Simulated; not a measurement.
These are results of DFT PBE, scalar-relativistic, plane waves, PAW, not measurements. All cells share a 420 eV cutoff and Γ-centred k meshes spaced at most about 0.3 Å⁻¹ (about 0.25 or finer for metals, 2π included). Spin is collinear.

Each guess is relaxed in cell and atoms at zero pressure, on a coarse mesh first where it starts far from rest and then on a converged one. The steps can't lower the symmetry of the start, but it can rise. Energies are static (0 K, no zero-point motion).

Two unrelaxed guesses for TiSn2Te3:

A.

```
CELL_PARAMETERS angstrom
5.89734 0.00000 0.00000
-2.94867 5.10725 0.00000
0.00000 0.00000 6.52015
ATOMIC_POSITIONS crystal
Ti 0.33333 0.66667 0.00000
Sn 0.00000 0.00000 0.50000
Sn 0.33333 0.66667 0.50000
Te 0.66667 0.33333 0.50000
Te 0.00000 0.00000 0.00000
Te 0.66667 0.33333 0.00000
```

B.

```
CELL_PARAMETERS angstrom
4.75004 0.00000 0.00000
-2.37502 4.11365 0.00000
0.00000 0.00000 10.20587
ATOMIC_POSITIONS crystal
Ti 0.00000 0.00000 0.00000
Sn 0.33333 0.66667 0.00000
Sn 0.66667 0.33333 0.00000
Te 0.33333 0.66667 0.50000
Te 0.66667 0.33333 0.50000
Te 0.00000 0.00000 0.50000
```

Question: Where do they end, and which end is lower?

Answer: A ends lower, by 133 meV/atom. A: P-6m2 at 32.7 Å³/atom → P-6m2 at 27.6 Å³/atom; B: P6/mmm at 33.2 Å³/atom → P6/mmm at 27.8 Å³/atom. Counting Te atoms around Sn and Ti (those within 1.25 times the shortest such distance or 1.15 times the sum of covalent radii; a slash parts the counts of unlike sites), the end of A has Ti 6, Sn 3/5 and the end of B has Ti 2, Sn 2. End of A. Conventional cell: a = 5.587 Å, c = 6.136 Å. Ti has 2 Sn at 3.07 Å and 6 Te at 3.23 Å; around Sn on its first site lie 5 Te at 3.07–3.23 Å and 3 Sn at 3.23 Å; Te on its first site is surrounded by 2 Te at 3.07 Å and 6 Sn at 3.23 Å; 3 more sites not described. End of B. Conventional cell: a = 5.625 Å, c = 6.088 Å. Ti is surrounded by 2 Te at 3.04 Å and 6 Sn at 3.25 Å; Sn is surrounded by 2 Te at 3.04 Å, 3 Sn at 3.25 Å and 3 Ti at 3.25 Å; Te on a site of symmetry -6m2 has 2 Sn at 3.04 Å and 6 Te at 3.25 Å; 1 more site not described.

Ends held by symmetry can be saddle points. Neither end is the lowest form computed: that has space group P4mm (No. 99) and lies 91 meV/atom below the better end. Even the lowest of the cells shown lies +0.05 eV/atom against the elements. These runs have no spin–orbit coupling, which can matter for Te. Another magnetic order may lie lower. Some types were kept out of the candidates beforehand, so the set may lack a known form.
